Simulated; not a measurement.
# All-electron DFT: KZn2

This is model KZn2 built from the fluorite structure and then distorted, expanded.

PBE on LAPW, all electrons: scalar-relativistic, Dirac core shells, point nuclei. 2×2×2 (half-step shift) k-points (coarse, not zone-converged), Fermi–Dirac occupations at kT = 0.15 eV. In metals such a mesh can move stress, forces and moments by their own size. On this fcc-type cell the shift lowers the mesh's symmetry. Spin-restricted. The cell's electron count is odd, so a run with spin could end lower. Atoms are numbered as listed.

```
K Zn
1.0
    -4.48203   -0.00500    4.33024
    -0.26806    4.04874    4.05717
    -4.20705    4.04683    0.26997
K Zn
1 2
Direct
  0.59055 0.23474 0.56337
  0.90487 0.47074 0.78892
  0.40022 0.01788 0.26293
```

Forces in eV/Å:
```
K1    0.009 -0.159  0.257
Zn2   0.003 -0.028 -0.137
Zn3  -0.012  0.187 -0.120
```

Stress tensor (GPa, compression positive):
```
-0.24 -0.98 -0.04
-0.98 -0.34  0.48
-0.04  0.48 -0.70
```

The pressure is -0.43 GPa and the largest force is 0.302 eV/Å.
